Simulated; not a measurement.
**LaBi in the zincblende structure**

The computed numbers are results of r²SCAN, scalar-relativistic (no spin polarisation) in a plane-wave PAW code at 500 eV, Γ-centred 6×6×6 mesh, 0.05 eV Gaussian smearing; PAW files: the program's generated set soft_2.

```
La Bi
1.0
     0.00000    3.69400    3.69400
     3.69400    0.00000    3.69400
     3.69400    3.69400    0.00000
La Bi
1 1
Direct
  0.00000 0.00000 0.00000
  0.25000 0.25000 0.25000
```

This is a trial structure: such lanthanide and actinide compounds mostly take the rock-salt structure.

Elastic constants come from the stress of slightly strained cells with relaxed atoms, in GPa, Voigt order xx, yy, zz, yz, xz, xy in the Cartesian frame of the vectors above.

```
32.71 31.37 31.37  0.00  0.00  0.00
31.37 32.71 31.37  0.00  0.00  0.00
31.37 31.37 32.71  0.00  0.00  0.00
 0.00  0.00  0.00  3.39  0.00  0.00
 0.00  0.00  0.00  0.00  3.39  0.00
 0.00  0.00  0.00  0.00  0.00  3.39
```

Task: Work out the Voigt, Reuss and Hill moduli.

Result: Voigt: K = (C11 + C22 + C33 + 2(C12 + C13 + C23))/9 = 32 GPa, G = (C11 + C22 + C33 − C12 − C13 − C23 + 3(C44 + C55 + C66))/15 = 2.3 GPa. Reuss, from the compliances S = C⁻¹: K = 32 GPa, G = 1.3 GPa. Hill means: K = 32 GPa, G = 1.8 GPa.

Task: And Young's modulus, Poisson's ratio, Pugh's ratio and the anisotropy?

Result: E = 9KG/(3K + G) = 5.3 GPa, ν = (3K − 2G)/(6K + 2G) = 0.47, K/G = 17.71 (large because the crystal is close to a shear instability, so Pugh's rule says nothing here), universal anisotropy index 5G_V/G_R + K_V/K_R − 6 = 3.9. The eigenvalues of C are 1.3, 1.3, 3.4, 3.4, 3.4, 95 GPa, all positive, but the least is small beside K: G and all that follows from it hang on a small difference and are uncertain.

Task: What sound velocities and Debye temperature follow for a polycrystal?

Result: With a density of 5.730 g/cm³ (mean mass 173.9 u, 50.41 Å³/atom), K = 31.8 and G = 1.80 GPa from the unrounded constants, v_l = √((K + 4G/3)/ρ) = 2440 m/s and v_t = √(G/ρ) = 560 m/s. The mean [(1/v_l³ + 2/v_t³)/3]^(−1/3) is 640 m/s, and θ_D = (ħ/k_B)(6π²/V)^(1/3) v_m ≈ 52 K, with V the volume an atom. This is the low-temperature, elastic estimate.

The equation of state, an independent route, gives B0 = 32 GPa, against 32 GPa here.

Cost: 91 s on 2 threads of Arm Neoverse V1, on a shared host, peak memory 0.62 GiB.

 Spin–orbit coupling, which matters for such heavy elements, is left out.
